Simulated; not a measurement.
Crystal: GaF.

```
Ga F
1.0
     2.88766    0.00000    0.00000
     0.00000    2.88766    0.00000
     0.00000    0.00000    3.91613
Ga F
1 1
Cartesian
  0.0000 0.0000 0.0000
  1.4438 1.4438 1.9581
```

The cell was built by a generator and needn't be a form met in nature.

| Property | Result |
| --- | --- |
| Program | unnamed code |
| Task | relaxation of cell and atoms |
| Functional | HSEsol |
| Potentials or basis | built-in PAW |
| Cutoff | 420 eV (not typed: the program's choice for these potentials) |
| k mesh | 5 × 5 × 4 |
| Occupations | fermi-dirac, width 0.05 eV |
| Spin | no spin polarisation |

At the start: volume 16.33 Å³/atom.

Where does the relaxation end?

It ends after 13 steps and the volume is 14.79 Å³/atom (-9.4 %); space group P4/mmm (No. 123, to 0.05 Å).

The path:
| step | energy change (eV) | largest force (eV/Å) | volume (Å³) |
| --- | --- | --- | --- |
| 1 | 0.0000 | 0.0000 | 32.65 |
| 2 | -0.1568 | 0.0000 | 30.79 |
| 3 | -0.2486 | 0.0000 | 29.10 |
| 4 | -0.2873 | 0.0000 | 28.51 |
| 5 | -0.2992 | 0.0000 | 29.24 |
| 6 | -0.2994 | 0.0000 | 29.41 |
| 7 | -0.2994 | 0.0000 | 29.39 |
| 8 | -0.3020 | 0.0000 | 29.39 |
| 9 | -0.3024 | 0.0000 | 29.51 |
| 10 | -0.3024 | 0.0000 | 29.55 |
| 11 | -0.3028 | 0.0000 | 29.55 |
| 12 | -0.3028 | 0.0000 | 29.57 |
| 13 | -0.3028 | 0.0000 | 29.57 |

Final structure:
```
CELL_PARAMETERS angstrom
3.05099 0.00000 0.00000
0.00000 3.05099 0.00000
0.00000 0.00000 3.17705
ATOMIC_POSITIONS crystal
Ga 0.00000 0.00000 0.00000
F 0.50000 0.50000 0.50000
```

Caveat: the k mesh is coarse (spacing up to 0.44 Å⁻¹), so the values aren't converged, least of all with exact exchange; the plane-wave basis is chosen anew once the cell has moved, so the energies of steps on either side of that aren't comparable; the PAW data sets come from PBE, with cores solved anew for the run's functional, which leaves a small shift of forces and pressure.

Timing: the HSEsol cell relaxation behind this (2 atoms in its input) needed 77 s of wall time on one NVIDIA H100 GPU, with 2 threads of AMD EPYC 7R13 (Zen 3). The host was shared, so the time is rough. The program was a development build.
